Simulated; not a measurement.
GdIn₃ in the AuCu3-type structure

The computed numbers are results of PBE+U (U_eff = 6 eV on Gd 4f), scalar-relativistic (collinear spin) in a plane-wave PAW code at 420 eV, 6×6×3 k-mesh, Gaussian smearing of 0.05 eV. The datasets are the program's generated set soft_2.

```
CELL_PARAMETERS angstrom
4.67213 0.00000 0.00000
0.00000 4.67213 4.67213
0.00000 0.00000 9.34425
ATOMIC_POSITIONS crystal
Gd 0.00000 0.00000 0.00000
In 0.00000 0.50000 0.00000
In 0.50000 0.50000 0.75000
In 0.50000 0.00000 0.25000
Gd 0.00000 0.00000 0.50000
In 0.00000 0.50000 0.50000
In 0.50000 0.50000 0.25000
In 0.50000 0.00000 0.75000
```

This is a trial structure made by placing the elements on a prototype's sites, so it needn't be the stable form.

Magnetic state: antiferromagnetic, site spin moments Gd 7.19, -7.19 μB.

Cell and atoms are those of this level's equilibrium.

Path: Γ–X–M–Γ–R–X | R–M, with Γ = (0.000, 0.000, 0.000), X = (0.000, 0.500, 0.000), M = (0.500, 0.500, 0.000), R = (0.500, 1.000, 1.000) in reciprocal vectors of the calculation's cell.

The run's cell is 2 times the crystal's primitive cell, to hold the magnetic order, so the bands are folded.

Task: Is it a metal or an insulator, and if it has a gap, where are the band edges on this path?

Result: A metal: bands cross the Fermi level.

Bands as a text map, energy in eV from the Fermi level (dashes), each leg drawn with the same width, + spin up, o spin down, # both:
```
  2.86 |#############################################
  2.57 |####  ###  ###################### ### #######
  2.29 |######## #####################  #############
  2.00 |####  # #    ####  ###  #   #  #### ##### ###
  1.71 |# ##   #     #####  ###  # ###   #####    ###
  1.43 |  ######    #      #   ###### #### ###       
  1.14 |####  # #  #####     #       ##  ##   #  ####
  0.86 |   ###   ###      ##  ### #   # ##    ###  # 
  0.57 |    ##    #    #    #  #   #   ## #    #     
  0.29 |    #     #     ####     #             ##    
  0.00 |---#-#---#-#--#-##-#---#--#--------------####
 -0.29 |####        #### ##  ##    #  #####   #    ##
 -0.57 | ##   #    #####    # ####   # # ##       ###
 -0.86 |   #  ### # #   #  ## # ##  #  ##  ##   ##   
 -1.14 | #  ########     ##     #### ####### ###     
 -1.43 |##########      ######     #### #########    
 -1.71 |    # #   #           ##  #    ###   # ##    
 -2.00 |     #           ##       #######   ### #    
 -2.29 |   ## # #  #    #      #     ###  #   ##     
 -2.57 |   #                       #  #       ## #   
 -2.86 |###  #   #  #   #  ###  ###           # #    
 -3.14 | #           # #    # #  # # ##  #     # ##  
 -3.43 |##  #     #  ###   ###    # #       ##    ###
 -3.71 |  #           #    #   #        #       #  ##
 -4.00 |   #       #      #      #     ##            
 -4.29 |                 ##     #      #         #   
 -4.57 |  ##        #   ## #    ##    #              
 -4.86 |                ##     #  #### ##   ###   #  
        Γ      X      M      Γ      R      XR       M
```

Spin–orbit coupling, which matters for such heavy elements, is left out. The run wasn't fully tested for a lower electronic state. Site moments are of spin, integrated over atomic spheres.

Cost: the run behind this (8 atoms in its input, 2 SCF iterations) took 4.9 min of wall time on 2 threads of Arm Neoverse V2, with a peak memory of 2.1 GiB. The command was `dft run input.yaml --threads 2 --pin off --max-ram 2662MiB --backend cpu --events-out ev --progress --plain --runs-dir out`. The host was shared, so the time is rough. The program was a development build.
